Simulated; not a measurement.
All numbers below come from an electronic-structure code, DFT PBE, scalar-relativistic, plane waves, PAW. Settings: cutoff 420 eV, Γ-centred meshes spaced at most about 0.3 Å⁻¹, and about 0.25 Å⁻¹ or finer for metals (2π included), Gaussian smearing. No spin polarisation in the final relaxations.

Temperature and zero-point effects are left out. All come from trial cells, and lower structures may exist.

**Question.** Which of these relaxed structures of SiC is the lowest in energy?
1.

```cif
data_structure
_symmetry_space_group_name_H-M 'Cmmm'
_symmetry_Int_Tables_number 65
_cell_length_a 3.8694
_cell_length_b 9.6785
_cell_length_c 3.1612
_cell_angle_alpha 90.000
_cell_angle_beta 90.000
_cell_angle_gamma 90.000
_cell_volume 118.39
loop_
_atom_site_label
_atom_site_type_symbol
_atom_site_symmetry_multiplicity
_atom_site_Wyckoff_symbol
_atom_site_fract_x
_atom_site_fract_y
_atom_site_fract_z
_atom_site_occupancy
Si1 Si 4 i 0.50000 0.32262 0.00000 1
C1 C 4 j 0.50000 0.42915 0.50000 1
```

2.

```cif
data_structure
_symmetry_space_group_name_H-M 'P6_422'
_symmetry_Int_Tables_number 181
_cell_length_a 3.0849
_cell_length_b 3.0849
_cell_length_c 7.0615
_cell_angle_alpha 90.000
_cell_angle_beta 90.000
_cell_angle_gamma 120.000
_cell_volume 58.20
loop_
_atom_site_label
_atom_site_type_symbol
_atom_site_symmetry_multiplicity
_atom_site_Wyckoff_symbol
_atom_site_fract_x
_atom_site_fract_y
_atom_site_fract_z
_atom_site_occupancy
Si1 Si 3 c 0.00000 0.50000 0.33333 1
C1 C 3 d 0.50000 0.50000 0.16667 1
```

**Answer.** 1. It has space group Cmmm (No. 65); the next, 2, with space group P6_422 (No. 181), lies 37 meV/atom higher. Counting C atoms around Si (those within 1.25 times the shortest such distance or 1.15 times the sum of covalent radii), the lowest has Si 2 and the next has Si 4. The lowest holds Si–Si chains (shortest 2.39 Å) and C–C pairs (shortest 1.37 Å); in the next the shortest Si–Si distance is 2.81 Å, near bonding range too and the shortest C–C distance is 2.81 Å. Even the lowest lies +0.33 eV/atom against the elements.

With atoms moved at random, P6_422 came back. Other cells relaxed within their symmetry can be saddle points. The part of the Crystallography Open Database at hand lists SiC in space groups No. 36, 156, 160, 186, 216; no cell shown has one of them. Some types were kept out of the candidates beforehand, so the set may lack a known form.

Run times: of two of the runs behind this (PBE cell relaxation; inputs of 4 to 6 atoms), the shorter needed 72 s of wall time and the longer 3.5 min, on one thread of Intel Xeon at 2.5 GHz (Skylake/Cascade Lake). Launch command: `dft run input.yaml --threads 1 --pin off --max-ram 2560MiB --backend cpu --events-out ev --progress --plain --runs-dir out`. The hosts were shared, and the program was a development build.
